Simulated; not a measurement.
## Structure relaxation of BaMgH₄

Level of theory: DFT PBEsol, scalar-relativistic, plane waves, PAW. Cutoff 420 eV, Γ-centred k mesh, Gaussian smearing, no spin polarisation in the final step.

The start is a random cell of BaMgH₄ without symmetry, drawn with lower limits on the distances.

```yaml
crystal:
  lattice:
    - [4.98088, 0.00000, 0.00000]
    - [1.04928, 4.17518, 0.00000]
    - [-2.26769, 0.21044, 4.34866]
  atoms:
    - { symbol: Ba, position: [0.72690, 0.60794, 0.32213] }
    - { symbol: Mg, position: [0.96533, 0.98518, 0.72334] }
    - { symbol: H, position: [0.52309, 0.26349, 0.29313] }
    - { symbol: H, position: [0.63750, 0.50359, 0.68956] }
    - { symbol: H, position: [0.38083, 0.05406, 0.84795] }
    - { symbol: H, position: [0.40974, 0.83842, 0.65915] }
```

Steps on the 4×4×4 mesh (6 atoms). 12 of 26 steps are shown, and the free energy counts from the last. Trial steps that were taken back and renewals of the plane-wave basis can be among the rows.

```csv
step,ΔF (meV/atom),V (Å³/atom),P (GPa),largest force component (eV/Å)
1,997.1,15.07,5.38,4.541
3,469.2,15.06,2.31,0.971
6,325.8,16.01,0.60,0.314
8,309.2,16.36,-0.04,0.092
10,302.9,15.60,-0.51,0.158
12,291.8,14.30,0.12,0.233
15,161.7,13.11,2.31,0.779
17,65.5,12.76,2.11,0.519
19,27.7,13.25,0.30,0.071
21,26.3,13.35,0.08,0.033
24,0.2,13.49,-0.02,0.021
26,0.0,13.42,0.13,0.028
```

A final relaxation ran on a 8×8×6 mesh. The relaxed crystal, C2 (No. 5):

Space group C2 (No. 5). a = 6.657 Å, b = 5.040 Å, c = 5.044 Å, α = 90.00°, β = 107.42°, γ = 90.00°
```
atom site symmetry x y z
  Ba    2a         2  0.0000  0.2625  0.0000
  Mg    2b         2  0.0000  0.7428  0.5000
   H    4c         1  0.7761  0.4653  0.4614
   H    4c         1  0.1081  0.7996  0.8729
```

```json
{"Volume per atom": "13.45 Å³", "Density": "3.41 g/cm³", "Energy over the elements": "-0.354 eV/atom", "Gap on the 8×8×6 mesh": "1.57 eV"}
```

Energies over the elements count from the elements' standard structures at the same level (H₂ as a molecule), with no empirical corrections.

The final run used a 8×8×6 mesh on its 6-atom cell and 0.02 eV smearing.

A structure relaxed within its symmetry needn't be a true minimum.

Cost: 3 runs of about 4.6 core-minutes in all, on Arm Neoverse V2 (shared hosts).